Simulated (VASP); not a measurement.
# Si (Fd-3m) in VASP: a series of runs

The runs below take Si through relaxation of cell and atoms, with PBEsol.

Program: VASP 6.6.1. These are calculated values, not measurements. Logs are shortened: lines on timing, memory, paths and dates and some standing lists are left out, and cuts for length are marked.

## (1) The structure

It takes space group Fd-3m (No. 227, cubic). Conventional cell: a = 5.427 Å, b = 5.427 Å, c = 5.427 Å, α = 90.00°, β = 90.00°, γ = 90.00°. Si (site symmetry -43m) is surrounded by 4 Si at 2.35 Å.

The cell was built by a generator and needn't be a form met in nature.

## (2) Relaxation of cell and atoms, PBEsol

INCAR

```
PREC = Accurate ; ENCUT = 600
EDIFF = 1E-6 ; ISMEAR = 0
SIGMA = 0.03 ; LREAL = F
LASPH = T ; NELM = 80
ALGO = Normal ; ISIF = 3
LWAVE = F ; LCHARG = F
GGA = PS ; IBRION = 2
NSW = 90 ; EDIFFG = -0.01
```

KPOINTS

```
regular mesh
0
Gamma
  12 12 12
```

POSCAR

```
Si
1.0
    0.0000000000      2.7135600000      2.7135600000
    2.7135600000      0.0000000000      2.7135600000
    2.7135600000      2.7135600000      0.0000000000
Si
2
Direct
    0.0000000000      0.0000000000      0.0000000000
    0.2500000000      0.2500000000      0.2500000000
```

Potentials or basis: VASP PAW PBE potentials, release 64 (Si).

Launch:

```bash
$ cat potpaw_PBE.64/Si/POTCAR > POTCAR
$ mpirun -np 1 vasp_std > vasp.out
```

OUTCAR:

```text
PREC = Accurate
   ENCUT = 600
   EDIFF = 1E-6
   ISMEAR = 0
   LREAL = F
   LASPH = T
   NELM = 80
   ISIF = 3
   GGA = PS
   IBRION = 2
   NSW = 90
   EDIFFG = -0.01

 ion  position               nearest neighbor table
   1  0.000  0.000  0.000-   2 2.35   2 2.35   2 2.35   2 2.35
   2  0.250  0.250  0.250-   1 2.35   1 2.35   1 2.35   1 2.35

  LATTYP: Found a face centered cubic cell.
 ALAT       =     5.4271200000

  Lattice vectors:

 A1 = (   0.0000000000,   2.7135600000,   2.7135600000)
 A2 = (   2.7135600000,   0.0000000000,   2.7135600000)
 A3 = (   2.7135600000,   2.7135600000,   0.0000000000)

Analysis of symmetry for initial positions (statically):
=====================================================================
 Subroutine PRICEL returns:
 Original cell was already a primitive cell.

 Routine SETGRP: Setting up the symmetry group for a
 face centered cubic supercell.

 Subroutine GETGRP returns: Found 48 space group operations
 (whereof 24 operations were pure point group operations)
 out of a pool of 48 trial point group operations.

The static configuration has the point symmetry T_d .
 The point group associated with its full space group is O_h .

Analysis of symmetry for dynamics (positions and initial velocities):
=====================================================================
 Subroutine PRICEL returns:
 Original cell was already a primitive cell.

 Routine SETGRP: Setting up the symmetry group for a
 face centered cubic supercell.

 Subroutine GETGRP returns: Found 48 space group operations
 (whereof 24 operations were pure point group operations)
 out of a pool of 48 trial point group operations.

The dynamic configuration has the point symmetry T_d .
 The point group associated with its full space group is O_h .

 Subroutine INISYM returns: Found 48 space group operations
 (whereof 24 operations are pure point group operations),
 and found     1 'primitive' translations

----------------------------------------------------------------------------------------

                                     Primitive cell

  volume of cell :      39.9621

  direct lattice vectors                    reciprocal lattice vectors
     0.000000000  2.713560000  2.713560000    -0.184259792  0.184259792  0.184259792
     2.713560000  0.000000000  2.713560000     0.184259792 -0.184259792  0.184259792
     2.713560000  2.713560000  0.000000000     0.184259792  0.184259792 -0.184259792

  length of vectors
     3.837553354  3.837553354  3.837553354     0.319147321  0.319147321  0.319147321

  position of ions in fractional coordinates (direct lattice)
     0.000000000  0.000000000  0.000000000
     0.250000000  0.250000000  0.250000000

  ion indices of the primitive-cell ions
   primitive index   ion index
                 1           1
                 2           2

----------------------------------------------------------------------------------------

 KPOINTS: regular mesh

Automatic generation of k-mesh.
 Grid dimensions read from file:
 generate k-points for:   12   12   12

 Generating k-lattice:

  Cartesian coordinates                     Fractional coordinates (reciprocal lattice)
    -0.015354983  0.015354983  0.015354983     0.083333333  0.000000000  0.000000000
     0.015354983 -0.015354983  0.015354983     0.000000000  0.083333333  0.000000000
     0.015354983  0.015354983 -0.015354983     0.000000000  0.000000000  0.083333333

  Length of vectors
     0.026595610  0.026595610  0.026595610

  Shift w.r.t. Gamma in fractional coordinates (k-lattice)
     0.000000000  0.000000000  0.000000000

 Subroutine IBZKPT returns following result:
 ===========================================

 Found     72 irreducible k-points:

 Following reciprocal coordinates:
            Coordinates               Weight
  0.000000  0.000000  0.000000      1.000000
  0.083333  0.000000  0.000000      8.000000
  0.166667  0.000000  0.000000      8.000000
  0.250000  0.000000  0.000000      8.000000
  0.333333  0.000000  0.000000      8.000000
  0.416667  0.000000  0.000000      8.000000
[... 16 lines left out ...]
  0.500000  0.166667  0.000000     24.000000
 -0.416667  0.166667  0.000000     24.000000
 [... further k-points ...]
   k-points           NKPTS =     72   k-points in BZ     NKDIM =     72   number of bands    NBANDS=      8
   number of dos      NEDOS =    301   number of ions     NIONS =      2
   total plane-waves  NPLWV =  32768
   dimension x,y,z NGX =    32 NGY =   32 NGZ =   32
   dimension x,y,z NGXF=    64 NGYF=   64 NGZF=   64
   ions per type =               2
   NGX,Y,Z   is equivalent  to a cutoff of  13.86, 13.86, 13.86 a.u.
   NGXF,Y,Z  is equivalent  to a cutoff of  27.73, 27.73, 27.73 a.u.
 SYSTEM =  unknown system
   PREC   = accura    normal or accurate (medium, high low for compatibility)
   ISTART =      0    job   : 0-new  1-cont  2-samecut
   ICHARG =      2    charge: 1-file 2-atom 10-const
   ISPIN  =      1    spin polarized calculation?
   LNONCOLLINEAR =      F non collinear calculations
   LSORBIT =      F    spin-orbit coupling
   LASPH  =      T    aspherical Exc in radial PAW
   ENCUT  =  600.0 eV  44.10 Ry    6.64 a.u.   7.66  7.66  7.66*2*pi/ulx,y,z
   NELM   =     80;   NELMIN=  2; NELMDL= -5     # of ELM steps
   EDIFF  = 0.1E-05   stopping-criterion for ELM
   LREAL  =      F    real-space projection
   EDIFFG = -.1E-01   stopping-criterion for IOM
   NSW    =     90    number of steps for IOM
   IBRION =      2    ionic relax: 0-MD 1-quasi-New 2-CG
   NFREE  =      1    steps in history (QN), initial steepest desc. (CG)
   ISIF   =      3    stress and relaxation
   ISYM   =      2    0-nonsym 1-usesym 2-fastsym
   POTIM  = 0.5000    time-step for ionic-motion
   TEBEG  =    0.0;   TEEND  =   0.0 temperature during run
   PSTRESS=    0.0 pullay stress
   NELECT =       8.0000    total number of electrons
   NUPDOWN=      -1.0000    fix difference up-down
   EMIN   =  10.00;   EMAX   =-10.00  energy-range for DOS
   EFERMI =   0.00;   METHOD = LEGACY
   ISMEAR =     0;   SIGMA  =   0.03  broadening in eV -4-tet -1-fermi 0-gaus
   EFERMI_NEDOS =   21; number of points for ismear=-14 and -15
   IALGO  =     38    algorithm
   IMIX   =      4    mixing-type and parameters
     AMIX     =   0.40;   BMIX     =  1.00
     AMIX_MAG =   1.60;   BMIX_MAG =  1.00
  volume/ion in A,a.u.               =      19.98       134.84
  Fermi-wavevector in a.u.,A,eV,Ry     =   0.957684  1.809760 12.478691  0.917158
  Thomas-Fermi vector in A             =   2.086724
   LORBIT       =      0    0 simple, 1 ext, 2 COOP (PROOUT), +10 PAW based schemes
   GGA     = PS    functional components
   LHFCALC =     F    Hartree Fock is set to
   AEXX    =    0.0000 exact exchange contribution
   IVDW    =     0    specifies the selected vdW correction
   LEPSILON=     F    determine dielectric tensor
   LRPA    =     F    only Hartree local field effects (RPA)
 conjugate gradient relaxation of ions
 non-spin polarized calculation
 Gauss-broadening in eV      SIGMA  =   0.03
  energy-cutoff  :      600.00
  volume of cell :       39.96
 maximum number of plane-waves:      1363
   NGX = 15   NGY = 15   NGZ = 15

--------------------------------------- Ionic step        1  -------------------------------------------

 number of electron       7.9999999 magnetization

 Free energy of the ion-electron system (eV)
  ---------------------------------------------------
  ext. energy  EPLUGINS =         0.00000000
  ---------------------------------------------------
  free energy    TOTEN  =       -11.49294208 eV

  energy without entropy =      -11.49294208  energy(sigma->0) =      -11.49294208

------------------------ aborting loop because EDIFF is reached ----------------------------------------

  FORCE on cell =-STRESS in cart. coord.  units (eV):
  Direction    XX          YY          ZZ          XY          YZ          ZX
  --------------------------------------------------------------------------------------
  -------------------------------------------------------------------------------------
  Total        0.1138192      0.1138192      0.1138192      0.0000000      0.0000000      0.0000000
  in kB        4.5632870      4.5632870      4.5632870      0.0000000      0.0000000      0.0000000
  external PRESSURE =       4.5632870 kB  Pullay stress =       0.0000000 kB
[... 57 lines left out ...]
  energy  without entropy=      -11.4930681284  energy(sigma->0) =      -11.49306813

--------------------------------------- Ionic step        3  -------------------------------------------

 number of electron       7.9999999 magnetization

 Free energy of the ion-electron system (eV)
  ---------------------------------------------------
  ext. energy  EPLUGINS =         0.00000000
  ---------------------------------------------------
  free energy    TOTEN  =       -11.49320731 eV

  energy without entropy =      -11.49320731  energy(sigma->0) =      -11.49320731

 E-fermi :   5.9293     XC(G=0):  -9.5430

 val. band max:        5.7619061791   @ k =   0.0000   0.0000   0.0000
 cond. band min:       6.2235249795   @ k =   0.4167   0.4167   0.0000
 fundamental gap:      0.4616188004
 Fermi energy:         5.9292691538

 k-point     1 :       0.0000    0.0000    0.0000
  band No.  band energies     occupation
      1      -6.2093      2.00000
      2       5.7619      2.00000
      3       5.7619      2.00000
      4       5.7619      2.00000
      5       8.2783      0.00000
      6       8.2783      0.00000
      7       8.2783      0.00000
      8       9.0549      0.00000
[... 243 lines left out ...]
 k-point    24 :      -0.4167    0.1667    0.0000
  band No.  band energies     occupation
      1      -3.5933      2.00000
      2      -1.0283      2.00000
      3       2.7437      2.00000
      4       4.1624      2.00000
      5       7.8610      0.00000
      6       9.7537      0.00000
      7      10.0967      0.00000
      8      13.6452      0.00000

 [... further k-points ...]
[... 5 lines left out ...]
  --------------------------------------------------------------------------------------
  -------------------------------------------------------------------------------------
  Total        0.0009714      0.0009714      0.0009714      0.0000000      0.0000000      0.0000000
  in kB        0.0387616      0.0387616      0.0387616      0.0000000      0.0000000      0.0000000
  external PRESSURE =       0.0387616 kB  Pullay stress =       0.0000000 kB
[... 17 lines left out ...]
  FREE ENERGIE OF THE ION-ELECTRON SYSTEM (eV)
  ---------------------------------------------------
  free  energy   TOTEN  =       -11.4932073138 eV

  energy  without entropy=      -11.4932073138  energy(sigma->0) =      -11.49320731

 reached required accuracy - stopping structural energy minimisation
```

It took 20 s on 1 thread of Intel Xeon Platinum 8559C (Emerald Rapids), shared host; peak memory 0.17 GiB.

Results:

```
Free energy                            : -11.4932 eV
Relaxed volume                         : 20.08 Å³/atom
Relaxed cell                           : a = 3.844 Å, b = 3.844 Å, c = 3.844 Å, α = 60.00°, β = 60.00°, γ = 60.00°
Space group after relaxing (to 0.05 Å) : Fd-3m (No. 227)
Energy gained by relaxing              : 0.1 meV/atom
Ionic steps                            : 3
Pressure after relaxing                : 0.0 GPa
Band gap on the k mesh                 : 0.46 eV, indirect (least direct gap 2.52 eV)
```

Step by step:
| step | energy change (eV) | largest force (eV/Å) | pressure (GPa) | volume (Å³) |
| --- | --- | --- | --- | --- |
| 1 | 0.0000 | 0.0000 | 0.46 | 39.96 |
| 2 | -0.0001 | 0.0000 | -0.32 | 40.29 |
| 3 | -0.0003 | 0.0000 | 0.00 | 40.15 |

Final structure:
```
Si
1.0
     0.00000    2.71784    2.71784
     2.71784    0.00000    2.71784
     2.71784    2.71784    0.00000
Si
2
Direct
  0.00000 0.00000 0.00000
  0.25000 0.25000 0.25000
```

Caveat: the PAW data sets were made with another functional, which shifts forces and pressure a little.

(Continued in part 2 of 2.)
